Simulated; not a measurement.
Zn2SeS as one 4-atom ordering (P4/mmm) on the rocksalt lattice, relaxed with r2SCAN: 3 runs in a plane-wave code, each a construction of maximally localised Wannier functions. It is tetragonal, P4/mmm (No. 123); conventional cell a = 3.675 Å, c = 5.192 Å, 17.53 Å³ an atom. S is surrounded by 6 Zn at 2.60 Å; Zn is surrounded by 2 S at 2.60 Å and 4 Se at 2.60 Å; Se is surrounded by 6 Zn at 2.60 Å; Zn is surrounded by 2 Se at 2.60 Å and 4 S at 2.60 Å. All values are calculated for a non-magnetic cell, which may be hypothetical.

```xyz
4
Lattice="3.6748 0.0000 0.0000 0.0000 3.6748 0.0000 0.0000 0.0000 5.1916" Properties=species:S:1:pos:R:3 pbc="T T T"
S     0.0000    0.0000    0.0000
Zn    0.0000    0.0000    2.5958
Se    1.8374    1.8374    2.5958
Zn    1.8374    1.8374    0.0000
```

Windows count from the Fermi level (the cell has no gap); a dash means that no such window was set (without an outer window there is no disentanglement).

```tsv
functional	SCF mesh	trial orbitals	functions	mesh	window (eV)	frozen (eV)	Ω total (Å²)	Ω invariant (Å²)	largest spread (Å²)	least projectability	interpolation miss of the model's filled bands (eV, to the nearest computed level)
PBE	6×6×4	Zn d	10	4×4×4	–	–	9.85	9.42	1.32	0.53	0.107
r2SCAN	6×6×4	S s, S p, Se s, Se p	8	4×4×4	–	–	19.77	17.76	2.63	0.53	0.241
r2SCAN	6×6×4	Zn d	10	4×4×4	–	–	9.36	8.99	1.28	0.56	0.103
```

Spin-orbit coupling is left out.

Run times: 3 timed runs behind this (inputs of 4 atoms) took 2.4 to 4.8 s of wall time each, on 4 threads of AMD EPYC 7B13 (Zen 3). Launch command: `dft run input.yaml --threads 4 --pin off --max-ram 3686MiB --backend cpu --events-out ev --progress --plain --runs-dir out`. The hosts were shared, and the program was a development build.
